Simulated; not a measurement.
# EuF2 (MoSi2 type): other levels of theory at one geometry

One table from this session's results is given with a row withheld; the runs are named, their logs left out.

Computed with an electronic-structure code (DFT at several levels, plane waves, PAW, unless a step's input says otherwise).

3 further runs of the same task are left out: 3 that didn't finish. Runs told in other sessions of the task aren't counted.

## The structure to begin with

Symmetry: I4/mmm, No. 139, tetragonal system. Conventional cell: a = 3.445 Å, b = 3.445 Å, c = 7.472 Å, α = 90.00°, β = 90.00°, γ = 90.00°. Eu (site symmetry 4/mmm) has 10 F at 2.55 to 2.71 Å in its first shell of neighbours. F (site symmetry 4mm) is surrounded by 5 F at 2.38 to 2.79 Å and 5 Eu at 2.55 to 2.71 Å.

As a file:

```cif
data_structure
_symmetry_space_group_name_H-M 'P 1'
_symmetry_Int_Tables_number 1
_cell_length_a 4.4601
_cell_length_b 4.4601
_cell_length_c 4.4601
_cell_angle_alpha 134.557
_cell_angle_beta 134.557
_cell_angle_gamma 66.220
_cell_volume 44.35
loop_
_atom_site_label
_atom_site_type_symbol
_atom_site_fract_x
_atom_site_fract_y
_atom_site_fract_z
_atom_site_occupancy
Eu1 Eu 0.00000 0.00000 0.00000 1
F1 F 0.34080 0.34080 0.00000 1
F2 F 0.65920 0.65920 0.00000 1
```

An earlier run at PBE+U (U_eff = 6 eV on Eu 4f) left this cell at 14.783 Å³/atom and 0.10 GPa (10×10×10 mesh), mesh gap 2.03 eV, spin moments in the atoms' spheres Eu 6.79 μB.

Levels to run: PBE+U with U = 7 eV on Eu 4f; PBE+U with U = 2 eV on Eu 4f; PBE+U+SOC with U = 6 eV on Eu 4f, moments along [001]. Hardware: 2 threads of Arm Neoverse V2, shared host.

The first run:

Input file input.yaml:

```yaml
crystal:
  lattice:
    - [-1.7227231474, 1.7227231474, 3.7358730223]
    - [1.7227231474, -1.7227231474, 3.7358730223]
    - [1.7227231474, 1.7227231474, -3.7358730223]
  atoms:
    - { symbol: Eu, position: [0.0, 0.0, 0.0], spin: 7.46 }
    - { symbol: F, position: [0.3408044979, 0.3408044979, 0.0] }
    - { symbol: F, position: [0.6591955021, 0.6591955021, 0.0] }
basis:
  ecutwfc: 420
  ecutrho_ratio: 4
kpoints:
  mp_grid: { grid: [10, 10, 10] }
hamiltonian:
  xc: pbe
  hubbard: { sites: [{ species: Eu, l: f, u_eff: 7.0 }] }
scf:
  occupations: { method: gaussian, width: 0.05 }
  lower_state_search: "off"
output:
  forces: true
  stress: true
  eigenvalues: true
  populations: true
  hubbard: { sites: [{ species: Eu, l: f }] }
  dos: { projected: true, de: 0.02 }
magnetization:
  spin_polarized: true
checkpoint:
  read: start.run
  write: ck
  compress: false
  write_wavefunctions: false
  write_every: 100000
```

start.run holds the state of a PBE+U run on this cell.

Launch:

```console
$ dft run input.yaml --threads 2 --pin off --max-ram 2662MiB --backend cpu --events-out ev --progress --plain --runs-dir out
```

Steps of the session up to this table: PBE+U with U = 7 eV on Eu 4f; PBE+U with U = 2 eV on Eu 4f; Seeding on a coarse mesh: PBE+U+SOC with U = 6 eV on Eu 4f, moments along [001]; PBE+U+SOC with U = 6 eV on Eu 4f, moments along [001].

One of the session's tables, all rows but one given; the rest of the session is left out.

```
                                                level  gap on the mesh (eV)  pressure (GPa)  largest spin moment (μB)
                         PBE+U with U = 6 eV on Eu 4f                  2.03             0.1                      6.79
                         PBE+U with U = 2 eV on Eu 4f                  0.19            -0.7                      6.77
                         PBE+U with U = 7 eV on Eu 4f                  2.47             0.2                      6.79
PBE+U+SOC with U = 6 eV on Eu 4f, moments along [001]                     ?               ?                         ?
```

**Question.** Estimate the row for PBE+U+SOC with U = 6 eV on Eu 4f, moments along [001].

As computed: gap on the mesh (eV): 1.88; pressure (GPa): 0.0; largest spin moment (μB): 6.74. In the column «gap on the mesh (eV)» it lies between PBE+U with U = 2 eV on Eu 4f (0.19) and PBE+U with U = 6 eV on Eu 4f (2.03).

The pressure runs from -0.7 GPa (PBE+U with U = 2 eV on Eu 4f) to 0.2 GPa (PBE+U with U = 7 eV on Eu 4f); a negative pressure means that level wants a smaller cell, a positive one a larger cell. The gap is widest with PBE+U with U = 7 eV on Eu 4f (2.47 eV) and narrowest with PBE+U with U = 2 eV on Eu 4f (0.19 eV). Runs that start from the base's state can stay on it, so another U may have a lower state that wasn't reached. Total energies of different levels have different zeros and can't be compared.

Limits of these values: Warnings in the runs' records: stability check not made, stress scf threshold loose.

Run times: 5 timed runs behind this (inputs of 3 atoms) needed 8.3 to 44 s of wall time each (median 34 s), on 2 threads of Arm Neoverse V2. Of these: PBE+U single point (2 runs), 8.3 to 9.5 s each; PBE+U single point with spin-orbit coupling, 39 s. The times give a sense of scale, and aren't a controlled comparison. The machines were shared, and the program was a development build.
